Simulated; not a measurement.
Theory: DFT PBE, scalar-relativistic, plane waves, PAW. Settings: cutoff 420 eV, Γ-centred meshes spaced at most about 0.3 Å⁻¹ (2π included), Gaussian smearing. No spin polarisation.

Formation energies are uncorrected and refer to the elements' standard structures at the same level (F₂, H₂ as molecules).

These are static total energies at zero pressure. The comparison covers the computed candidates alone. Kohn–Sham gaps at this level usually fall short of measured ones. With hydrogen, zero-point motion can shift formation energies by some tens of meV/atom.

A search for NaHF₂ gave 6 distinct relaxed structures, 1 of them from databases. Coordination counts F or H atoms around Na (for each partner element, those within 1.25 times its shortest distance or 1.15 times the sum of covalent radii, where it is the nearest in units of that sum or under 1.3; a plus sign parts groups by distance over the sum of covalent radii).

Problem. What is the best candidate for NaHF₂?

Solution. The one with space group R-3m (No. 166), reached from: a cell as deposited in COD. It has a = 3.532 Å, c = 13.873 Å, 12.5 Å³/atom, a gap of 6.81 eV on the mesh. Na is surrounded by 6 F at 2.35 Å; around H lie 2 F at 1.15 Å; F is surrounded by 1 H at 1.15 Å, 1 F at 2.29 Å and 3 Na at 2.35 Å. Its energy over the elements is −2.250 eV/atom. It is a structure that the Crystallography Open Database (COD) lists.

```xyz
4
Lattice="1.7661 1.0197 4.6243 -1.7661 1.0197 4.6243 0.0000 -2.0393 4.6243" Properties=species:S:1:pos:R:3 pbc="T T T"
Na    0.0000    0.0000    6.9364
H     0.0000    0.0000    0.0000
F     0.0000    0.0000    1.1469
F     0.0000    0.0000   12.7259
```

Problem. How much higher is the Cmcm structure with 12.5 Å³/atom and coordination Na 4 (reached from: K2AgBi type (C222_1), changed on relaxing)?

Solution. 72 meV/atom. Its gap on the mesh is 6.26 eV.

Problem. How much higher is the Amm2 structure with 12.3 Å³/atom and coordination Na 4+4 (reached from: HoNiC2 type (Amm2))?

Solution. 79 meV/atom. Its gap on the mesh is 6.22 eV.
